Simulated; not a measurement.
This Mn2Cu3 structure is the end of a relaxation. The cell was found from a structure generator's guess, not taken from experiment.

These are results of DFT PBE, scalar-relativistic, plane waves, PAW, not measurements. Cutoff 420 eV, Γ-centred mesh, Gaussian smearing, collinear spin.

```cif
data_structure
_symmetry_space_group_name_H-M 'P 1'
_symmetry_Int_Tables_number 1
_cell_length_a 4.8468
_cell_length_b 4.8468
_cell_length_c 4.8468
_cell_angle_alpha 51.043
_cell_angle_beta 51.043
_cell_angle_gamma 51.043
_cell_volume 63.51
loop_
_atom_site_label
_atom_site_type_symbol
_atom_site_fract_x
_atom_site_fract_y
_atom_site_fract_z
_atom_site_occupancy
Mn1 Mn 0.10082 0.10082 0.10082 1
Mn2 Mn 0.89918 0.89918 0.89918 1
Cu1 Cu 0.50000 0.50000 0.50000 1
Cu2 Cu 0.30572 0.30572 0.30572 1
Cu3 Cu 0.69428 0.69428 0.69428 1
```

The zero of energy is the elements' standard structures at the same level; no fitted shifts are applied.

(1) What space group does it have?

(2) What is its formation energy per atom?

(3) Is it a metal?

(4) Which magnetic moments does it keep?

Results:

(1) R-3m (No. 166), with Mn and Cu ordered on bcc sites. Conventional cell: a = 4.176 Å, c = 12.613 Å. Mn has 1 Mn at 2.54 Å, 7 Cu at 2.55–2.58 Å, 3 Cu at 2.90 Å and 3 Mn at 2.93 Å; Cu on a site of symmetry -3m is surrounded by 2 Cu at 2.45 Å, 6 Mn at 2.55 Å and 6 Cu at 2.98 Å; Cu on a site of symmetry 3m has 4 Cu at 2.45–2.51 Å, 4 Mn at 2.58 Å, 3 Mn at 2.90 Å and 3 Cu at 2.98 Å.

(2) +0.14 eV/atom. It can't be a ground state, since the elements alone are lower.

(3) Yes, bands cross the Fermi level on the 12×12×12 mesh.

(4) 0.00 μB per atom net, the space between the atoms included; by site: Mn 3.4, -3.4 μB.

The last run used collinear spin, a 12×12×12 mesh for its 5-atom cell and Gaussian smearing of 0.10 eV. The magnetic state reached may not be the lowest. Symmetry constrained the relaxation, so the result can be a saddle point.

Wall times with 5 atoms in the input, where recorded: PBE single point, 20 s; PBE cell relaxation (2 runs), 77 s to 5.6 min each. They ran on one thread of Intel Xeon 6975P-C (Granite Rapids). Launch command: `dft run input.yaml --threads 1 --pin off --max-ram 2560MiB --backend cpu --events-out ev --progress --plain --runs-dir out`. Each time covers all that its run computed. The hosts were shared with other jobs. The program was a development build.
